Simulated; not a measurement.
## rocksalt-structured GdSe

**The experiment.** The Crystallography Open Database holds a cell as deposited of cubic GdSe (space group Fm-3m), temperature not stated (1963): a = 5.771 Å, 24.02 Å³/atom.

Computed with an electronic-structure code (plane waves, PAW, 420 eV cutoff): PBE+U (U_eff = 6 eV on Gd 4f), scalar-relativistic, collinear spin, 8×8×4 k-mesh, Gaussian smearing of 0.05 eV; PAW files: the program's generated set soft_2.

```
CELL_PARAMETERS angstrom
0.00000 2.92256 2.92256
2.92256 0.00000 2.92256
5.84512 5.84512 0.00000
ATOMIC_POSITIONS crystal
Gd 0.50000 0.50000 0.25000
Se 0.00000 0.00000 0.00000
Gd 0.50000 0.50000 0.75000
Se 0.00000 0.00000 0.50000
```

The start was a prototype's sites filled with these elements; the Crystallography Open Database holds the compound in this structure.

Magnetic state: antiferromagnetic, site spin moments Gd 7.13, -7.13 μB.

The geometry was relaxed with PBE+U and stays fixed; the gap of the first row includes a band path, the others are on their meshes. A negative pressure means that the level wants a smaller cell.

| level | k-mesh | gap (eV) | P (GPa) | largest spin moment (μB) | f electrons (Löwdin) |
| --- | --- | --- | --- | --- | --- |
| PBE+U (U_eff = 6 eV on Gd 4f) | 8×8×4 | metal | 0.0 | 7.13 | 7.04 |
| PBE+U (U_eff = 6 eV on Gd 4f) with spin–orbit coupling, moments started along [001] | 8×8×4 | metal | -0.1 | 6.78 | 7.04 |

**Question.** Give the gap, the largest spin moment and the pressure for PBE+U (U_eff = 3 eV on Gd 4f) (8×8×4).

**Answer.** Gap zero (metallic), pressure -0.2 GPa, largest spin moment 7.06 μB.

**Question.** What do the gap, the largest spin moment and the pressure become under PBE+U (U_eff = 7 eV on Gd 4f) (8×8×4)?

**Answer.** Gap zero (metallic), pressure 0.1 GPa, largest spin moment 7.14 μB.

**Why the levels differ.**

To first order a pressure P at this geometry moves the equilibrium volume by ΔV/V ≈ P/B0, with B0 = 76 GPa from PBE+U's equation of state: PBE+U (U_eff = 3 eV on Gd 4f) −0.24/75.6 = −0.3 %, about 24.9 Å³/atom (from 24.96). These are estimates, not relaxations.

The database's cell has 24.02 Å³/atom; among these estimates PBE+U (U_eff = 3 eV on Gd 4f) comes closest, with PBE+U (U_eff = 6 eV on Gd 4f) about as close.

From U = 3 to 7 eV on Gd the pressure goes from -0.2 to 0.1 GPa, the crystal stays metallic, and the largest spin moment goes from 7.06 to 7.14 μB.

**Against experiment.** PBE+U gives 5.845 Å and 24.96 Å³/atom, +3.9 % in volume (+1.3 % in length) from the database's cell. PBE tends to overestimate volumes, and a Hubbard U, which takes the open shell out of the bonding, usually adds to that.

Site moments are integrated over atomic spheres, and over Gaussian weights of 0.5 Å with spin–orbit coupling, which catches less, so rows with and without it don't compare exactly; the coupling itself also lowers spin moments.

The run wasn't fully tested for a lower electronic state.

Pressures are a third of the stress tensor's trace.

Time and hardware: 11 of the runs behind this (inputs of 4 atoms) took 26 s to 2.3 min of wall time each (median 40 s), on 2 threads of Arm Neoverse N1 or Arm Neoverse V2. Of these: PBE+U single point (2 runs), 26 to 32 s each; PBE+U fixed-volume relaxation (7 runs), 38 to 43 s each; PBE+U single point with spin-orbit coupling, 2.3 min. Launch command of the longest: `dft run input.yaml --threads 2 --pin off --max-ram 2662MiB --backend cpu --events-out ev --progress --plain --runs-dir out`. This isn't a like-for-like benchmark. The hosts were shared, and the program was a development build.
